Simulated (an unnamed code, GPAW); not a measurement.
# HfS₂ with GLLB-SC from a Python script

These are simulated results from GPAW 26.7.0, not measurements. The cell was built from a prototype and was relaxed with r2SCAN+rVV10 in plane waves (unnamed code). Not every such cell is a known phase. All runs are without spin polarisation.

It is trigonal, P-3m1 (No. 164); a = 3.630 Å, c = 5.878 Å in the conventional setting, 22.36 Å³ an atom. Hf is surrounded by 6 S at 2.54 Å; S is surrounded by 3 Hf at 2.54 Å.

GLLB-SC is a model potential. Its fundamental gap is the Kohn-Sham gap plus a derivative discontinuity, which the script evaluates at the band edges among the listed k points. Its total energy isn't variational and serves nothing here.

run.py reads:

```python
import json
from ase import Atoms
from gpaw import GPAW, PW, FermiDirac

atoms = Atoms(['Hf', 'S', 'S'],
              cell=[[3.630296, -0.0, -0.0], [-1.815148, 3.143929, -0.0], [-0.0, -0.0, 5.878358]],
              scaled_positions=[[-0.0, 0.0, 0.0], [0.333333, 0.666667, 0.244628], [0.666667, 0.333333, 0.755372]],
              pbc=True)
calc = GPAW(mode=PW(400), xc='GLLBSC', kpts={'size': (6, 6, 4), 'gamma': True},
            occupations=FermiDirac(0.02), maxiter=100, legacy_gpaw=True, txt='gpaw.txt')
atoms.calc = calc
res = {'energy': atoms.get_potential_energy(force_consistent=True)}
res['electrons'] = calc.get_number_of_electrons()
res['k'] = calc.get_ibz_k_points().tolist()
res['levels'] = [calc.get_eigenvalues(kpt=i).tolist() for i in range(len(res['k']))]
points = [[0.0, 0.0, 0.0], [0.5, 0.0, 0.0], [0.333333, 0.333333, 0.0], [0.0, 0.0, 0.5], [0.5, 0.0, 0.5], [0.333333, 0.333333, 0.5], [-0.083333, 0.002604, 0.002604], [0.0, 0.5, 0.5], [0.0, 0.25, 0.25]]
bands = calc.fixed_density(kpts=points, symmetry='off', nbands=round(res['electrons']) // 2 + 6, convergence={'bands': -2}, txt='bands.txt')
res['points'] = [bands.get_eigenvalues(kpt=i).tolist() for i in range(len(points))]
homo, lumo = bands.get_homo_lumo()
potential = calc.hamiltonian.xc.response.calculate_discontinuity_potential(homo, lumo)
res['discontinuity'] = bands.hamiltonian.xc.response.calculate_discontinuity(potential)
json.dump(res, open('results.json', 'w'))
print('free energy (eV):', round(res['energy'], 5))
```

Command: `python run.py`.

The log gpaw.txt, trimmed of paths, versions and times, then the last line on the terminal. An iter line gives the energy in eV and the logarithms of the changes of orbitals (plane waves alone) and density (c: converged):

```
___ ___ ___ _ _ _
 |   |   |_  | | | |

 | | | | | . | | | |

 |__ |  _|___|_____|  26.7.0
 |___|_|

Input parameters:
  kpts: {gamma: True,
         size: (6, 6, 4)}
  maxiter: 100
  mode: {ecut: 400.0,
         name: pw}
  occupations: {fixmagmom: False,
                name: fermi-dirac,
                width: 0.02}
  xc: GLLBSC

System changes: positions, numbers, cell, pbc, initial_charges, initial_magmoms

Initialize ...

species:
  Hf:
    name:    Hafnium
    Z:       72.0
    valence: 12
    core:    60
    charge:  0.0  # [|e|]
    compensation charges:
      type: gauss
      rc: 0.41  # [Å]
      lmax: 2
    cutoffs:
      filter: 2.36  # [Å]
      core: 3.84  # [Å]
    projectors
    | kind |    occ | energy [eV] | rcut [Å] |

    |------|--------|-------------|----------|

    |   5s |  2.000 |     -67.812 |    1.397 |

    |   6s |  2.000 |      -5.662 |    1.397 |

    |   5p |  6.000 |     -36.164 |    1.307 |

    |   6p |  0.000 |      -1.638 |    1.307 |

    |   5d |  2.000 |      -2.986 |    1.334 |

    |    d |        |      24.226 |    1.334 |

    Using partial waves for Hf as LCAO basis

  S:
    name:    Sulfur
    Z:       16.0
    valence: 6
    core:    10
    charge:  0.0  # [|e|]
    compensation charges:
      type: gauss
      rc: 0.24  # [Å]
      lmax: 2
    cutoffs:
      filter: 1.77  # [Å]
      core: 1.66  # [Å]
    projectors
    | kind |    occ | energy [eV] | rcut [Å] |

    |------|--------|-------------|----------|

    |   3s |  2.000 |     -20.260 |    0.974 |

    |   3p |  4.000 |     -10.120 |    0.979 |

    |    s |        |       6.952 |    0.974 |

    |    p |        |      17.091 |    0.979 |

    |    d |        |       0.000 |    0.900 |

    Using partial waves for S as LCAO basis

Reference energy: -431443.238501  # eV

Spin-paired calculation

Convergence criteria:
 Maximum [total energy] change in last 3 cyles: 0.0005 eV / valence electron
 Maximum integral of absolute [dens]ity change: 0.0001 electrons / valence electron
 Maximum integral of absolute [eigenst]ate change: 4e-08 eV^2 / valence electron
 Maximum number of scf [iter]ations: 100
 (Square brackets indicate name in SCF output, whereas a 'c' in
 the SCF output indicates the quantity has converged.)

Symmetries present (total): 2

  ( 1  0  0)  (-1  0  0)
  ( 0  1  0)  ( 0 -1  0)
  ( 0  0  1)  ( 0  0 -1)

144 k-points: 6 x 6 x 4 Monkhorst-Pack grid + [1/12,1/12,1/8]
76 k-points in the irreducible part of the Brillouin zone
       k-points in crystal coordinates                weights
   0:     0.00000000    0.00000000    0.00000000          1/144
   1:     0.00000000    0.00000000    0.25000000          2/144
   2:     0.00000000    0.00000000    0.50000000          1/144
   3:     0.00000000    0.16666667   -0.25000000          2/144
   4:     0.00000000    0.16666667    0.00000000          2/144
   5:     0.00000000    0.16666667    0.25000000          2/144
   6:     0.00000000    0.16666667    0.50000000          2/144
   7:     0.00000000    0.33333333   -0.25000000          2/144
   8:     0.00000000    0.33333333    0.00000000          2/144
   9:     0.00000000    0.33333333    0.25000000          2/144
          ...
  75:     0.50000000    0.50000000    0.50000000          1/144

Wave functions: Plane wave expansion
  Cutoff energy: 400.000 eV
  Number of coefficients (min, max): 1196, 1236
  Pulay-stress correction: 0.000000 eV/Ang^3 (de/decut=0.000000)
  Using FFTW library
  ScaLapack parameters: grid=1x1, blocksize=None
  Wavefunction extrapolation:
    Improved wavefunction reuse through dual PAW basis

Occupation numbers: Fermi-Dirac:
  width: 0.0200  # eV

Eigensolver
   Davidson(niter=2)

Densities:
  Coarse grid: 18*18*28 grid
  Fine grid: 36*36*56 grid
  Total Charge: 0.000000

Density mixing:
  Method: separate
  Backend: msr1
  Linear mixing parameter: 0.05
  old densities: 10
  Width of damping distribution: 1.1
  Damping of long wavelength oscillations: 20

Hamiltonian:
  XC and Coulomb potentials evaluated on a 36*36*56 grid
  Using the GLLBSC Exchange-Correlation functional
  External potential:
    NoExternalPotential

XC parameters: GLLBSC functional being used consists of
  -----------------------------------------------------------------------
  | Weight | Module     | Description                                   |

  -----------------------------------------------------------------------
  |  1.000 | SCREENING  | GGA_X_PBE_SOL with 2 nearest neighbor stencil |

  |  1.000 | RESPONSE   | eps=0.0500 eV                                 |

  |  1.000 | XC         | GGA_C_PBE_SOL with 2 nearest neighbor stencil |

  -----------------------------------------------------------------------

Total number of cores used: 1

Number of atoms: 3
Number of atomic orbitals: 21
Number of bands in calculation: 19
Number of valence electrons: 24
Bands to converge: occupied

... initialized

Initializing position-dependent things.

Density initialized from atomic densities
Creating initial wave functions:
  19 bands from LCAO basis set
Positions:
   0 Hf     0.000000    0.000000    0.000000    ( 0.0000,  0.0000,  0.0000)
   1 S     -0.000002    2.095954    1.438011    ( 0.0000,  0.0000,  0.0000)
   2 S      1.815150    1.047975    4.440347    ( 0.0000,  0.0000,  0.0000)

Unit cell:
           periodic     x           y           z      points  spacing
  1. axis:    yes    3.630296   -0.000000   -0.000000    18     0.1747
  2. axis:    yes   -1.815148    3.143929   -0.000000    18     0.1747
  3. axis:    yes   -0.000000   -0.000000    5.878358    28     0.2099

  Lengths:   3.630296   3.630296   5.878358
  Angles:   90.000000  90.000000 119.999997

Effective grid spacing dv^(1/3) = 0.1948

iter:   1   -25.063600
iter:   2   -24.851221   -0.79  -0.96
iter:   3   -23.097669   -0.37  -0.95
iter:   4   -21.755691   -1.08  -0.79
iter:   5   -21.791244   -1.49  -1.37
iter:   6   -21.476381   -2.31  -1.62
iter:   7   -21.288152   -2.38  -1.63
iter:   8   -21.272742   -3.28  -2.70
iter:   9   -21.276832   -4.67  -2.88
iter:  10   -21.272138c  -5.56  -3.58
iter:  11   -21.272230c  -6.49  -3.99
iter:  12   -21.272655c  -6.91  -4.26c
iter:  13   -21.272424c  -8.05c -4.65c

Converged after 13 iterations.

Energy contributions relative to reference atoms: (reference = -431443.238501)

Kinetic:        +43.244625
Potential:      -44.318433
External:        +0.000000
XC:             -20.273471
Entropy (-ST):   -0.000000
Local:           +0.074855
SIC:             +0.000000
--------------------------
Free energy:    -21.272424
Extrapolated:   -21.272424

GLLBSC response reference energy: 4.00607 eV (from HOMO)

Showing only first 2 kpts
 Kpt  Band  Eigenvalues  Occupancy
  0    10      3.90480    2.00000
  0    11      4.00609    2.00000
  0    12      6.50043    0.00000
  0    13      6.50175    0.00000

  1    10      3.83976    2.00000
  1    11      3.83977    2.00000
  1    12      6.47751    0.00000
  1    13      6.47882    0.00000

Fermi level: 5.10543

Gap: 1.540 eV
Transition (v -> c):
  (s=0, k=0, n=11, [0.00, 0.00, 0.00]) -> (s=0, k=13, n=12, [0.00, 0.50, 0.50])
Direct/indirect transitions are different
Direct gap: 2.374 eV
Transition at: (s=0, k=9, n=11, [0.00, 0.33, 0.25])

free energy (eV): -21.27242
```

The gap in the log is over the mesh alone; results.json adds the listed points. GLLB-SC gives a gap of 2.10 eV (1.522 eV Kohn-Sham over the listed points plus 0.580 eV discontinuity). On the same cell, plane-wave PBE (unnamed code, 12×12×4 k points and the special points) gives a gap of 1.03 eV and r2SCAN a gap of 1.34 eV; on shared hosts these took about 6 and 15 core-seconds on the 3-atom cell. Spin-orbit coupling, left out in all these runs, can cut or reorder the gap by tenths of an eV, up to about 1 eV with Pb or Bi.

No spin-orbit coupling is included; it can move band edges with weight on the heavy atoms by tenths of an eV.
